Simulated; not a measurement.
Molecular dynamics on a 2×2×1 supercell (16 atoms) of BP (wurtzite), relaxed with r2SCAN. Forces come from PBEsol: a Langevin thermostat at fixed volume, 450 K, steps of 1.5 fs. Spin polarisation is off, nuclei are classical, and the run is far too short for thermal averages. The structure comes from a prototype and may be hypothetical.

```yaml
crystal:
  lattice:
    - [6.3816260704, 0.0, 0.0]
    - [-3.1908130352, 5.5266502944, 0.0]
    - [0.0, 0.0, 5.295371567]
  atoms:
    - { symbol: B, position: [0.1666666667, 0.3333333333, 0.0004301683] }
    - { symbol: B, position: [0.3333333333, 0.1666666667, 0.5004301683] }
    - { symbol: P, position: [0.1666666667, 0.3333333333, 0.3745698317] }
    - { symbol: P, position: [0.3333333333, 0.1666666667, 0.8745698317] }
    - { symbol: B, position: [0.1666666667, 0.8333333333, 0.0004301683] }
    - { symbol: B, position: [0.3333333333, 0.6666666667, 0.5004301683] }
    - { symbol: P, position: [0.1666666667, 0.8333333333, 0.3745698317] }
    - { symbol: P, position: [0.3333333333, 0.6666666667, 0.8745698317] }
    - { symbol: B, position: [0.6666666667, 0.3333333333, 0.0004301683] }
    - { symbol: B, position: [0.8333333333, 0.1666666667, 0.5004301683] }
    - { symbol: P, position: [0.6666666667, 0.3333333333, 0.3745698317] }
    - { symbol: P, position: [0.8333333333, 0.1666666667, 0.8745698317] }
    - { symbol: B, position: [0.6666666667, 0.8333333333, 0.0004301683] }
    - { symbol: B, position: [0.8333333333, 0.6666666667, 0.5004301683] }
    - { symbol: P, position: [0.6666666667, 0.8333333333, 0.3745698317] }
    - { symbol: P, position: [0.8333333333, 0.6666666667, 0.8745698317] }
kpoints:
  mp_grid: { grid: [3, 3, 4] }
hamiltonian:
  xc: pbesol
scf:
  occupations: { method: fermi_dirac, width: 0.039 }
md:
  ensemble: nvt_langevin
  temperature: 450
  timestep: 1.5
  n_steps: 40
  initial_velocities: maxwell_boltzmann
  seed: 7149
```

Command: `dft run input.yaml --threads 4 --pin off --max-ram 3686MiB --backend cpu --events-out ev --progress --plain --runs-dir out`. It took 3.2 min on 4 threads of Arm Neoverse N1 (shared host); peak host memory 0.62 GiB.

Q: How do temperature and energy develop?

A: The temperature starts at 422 K, is lowest at step 8 (146 K, 12 fs) and ends at 293 K. The thermostat hasn't had time to restore it. The atoms start on their lattice sites with kinetic energy alone, so much of it first passes into potential energy. By the last step the atoms have moved 0.09 Å in the root mean square, the drift of the whole cell taken out, 0.14 Å at most.
```tsv
step	t (fs)	T (K)	free energy F from step 0 (meV/atom)	kinetic energy (meV/atom)	largest force (eV/Å)
0	0	422	0.0	54.5	0.01
1	1.5	417	1.6	54.0	0.46
2	3	384	5.9	49.6	0.85
3	4.5	326	12.1	42.1	1.20
4	6	298	19.2	38.6	1.48
5	7.5	257	26.2	33.2	1.66
6	9	219	32.5	28.4	1.78
7	10.5	179	37.4	23.1	1.91
8	12	146	40.6	18.8	2.01
9	13.5	148	41.8	19.1	2.04
10	15	157	40.9	20.3	1.98
11	16.5	180	38.7	23.2	1.84
12	18	222	35.5	28.6	1.72
13	19.5	215	32.6	27.8	1.70
14	21	207	30.4	26.8	1.80
15	22.5	247	28.8	32.0	1.90
16	24	284	28.5	36.7	2.00
17	25.5	282	30.0	36.5	2.08
18	27	294	33.0	37.9	2.17
19	28.5	281	37.1	36.4	2.26
20	30	245	41.9	31.7	2.33
21	31.5	215	46.5	27.8	2.39
22	33	214	50.2	27.7	2.40
23	34.5	224	52.6	29.0	2.58
24	36	207	53.7	26.7	2.63
25	37.5	210	53.1	27.2	2.51
26	39	239	51.1	30.9	2.29
27	40.5	242	48.3	31.3	2.28
28	42	308	44.8	39.8	2.21
29	43.5	364	41.5	47.0	2.20
30	45	379	39.2	49.0	2.31
31	46.5	364	38.0	47.1	2.41
32	48	353	38.0	45.6	2.50
33	49.5	334	39.3	43.2	2.53
34	51	343	41.2	44.4	2.49
35	52.5	331	43.7	42.8	2.38
36	54	299	46.7	38.6	2.22
37	55.5	338	49.6	43.7	2.04
38	57	298	52.4	38.5	2.12
39	58.5	283	54.1	36.5	2.20
40	60	293	54.2	37.9	2.24
```

Positions (Å) and forces (eV/Å) at step 40:
```
B   -0.083   1.962  -0.002     1.135  -1.877   0.156
B    1.537   0.851   2.541     0.270   1.586   1.538
P   -0.024   1.881   2.005     0.215  -0.009  -0.929
P    1.614   0.987   4.583    -1.106  -0.860   0.707
B   -1.665   4.581  -0.026     0.548   1.033  -0.467
B    0.087   3.699   2.609    -0.669   0.676   0.655
P   -1.597   4.606   1.943     0.744  -1.309  -0.304
P   -0.007   3.709   4.632    -0.573   1.189  -0.603
B    3.215   1.884   0.096    -0.748  -0.752  -1.697
B    4.777   1.023   2.711    -0.375  -0.828  -1.084
P    3.130   1.840   2.000     0.489  -0.614  -0.179
P    4.750   0.981   4.615     0.454  -0.204   1.092
B    1.564   4.652   0.007     0.202   0.059  -0.311
B    3.211   3.652   2.522    -0.441   0.727   2.068
P    1.661   4.674   1.967    -0.677   0.025   0.207
P    3.125   3.645   4.639     0.532   1.157  -0.848
```
